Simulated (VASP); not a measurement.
A run of VASP 6.6.1 is set up as follows.

The input INCAR:

```
PREC = Accurate
ENCUT = 520
EDIFF = 1E-6
ISMEAR = 0
SIGMA = 0.1
LREAL = F
LASPH = T
NELM = 100
ALGO = Normal
ISIF = 2
LWAVE = F
LCHARG = T
LDIPOL = T
IDIPOL = 3
DIPOL = 0.5 0.5 0.294
GGA = PE
LELF = T
LVHAR = T
LVACPOTAV = T
NBANDS = 15
```

KPOINTS

```
Automatic mesh
0
Gamma
  12 12 1
```

The input POSCAR:

```
SiS2
1.0
    4.4424731877      0.0000000000      0.0000000000
   -2.2212365938      3.8472946361      0.0000000000
    0.0000000000      0.0000000000     23.8000000000
Si S
1 2
Direct
    0.0000000000      0.0000000000      0.2941176471
    0.3333333333      0.6666666667      0.2941176471
    0.6666666667      0.3333333333      0.2941176471
```

Potentials or basis: VASP PAW PBE potentials, release 64 (Si, S).

The run is started by

```bash
$ cat potpaw_PBE.64/Si/POTCAR potpaw_PBE.64/S/POTCAR > POTCAR
$ mpirun -np 1 vasp_std > vasp.out
```

Question: Estimate the work function of the upper face.

Answer: 4.79 eV.

Question: What does it give for the band gap on the k mesh?

Answer: None (metal or under the smearing width).

Question: Predict the work function of the lower face.

Answer: 4.79 eV.

Cost: the PBE single point behind this (3 atoms in its input) took 3.1 min of wall time on one MPI rank of Intel Xeon Platinum 8488C (Sapphire Rapids). The host was shared with other jobs, which can slow a run.
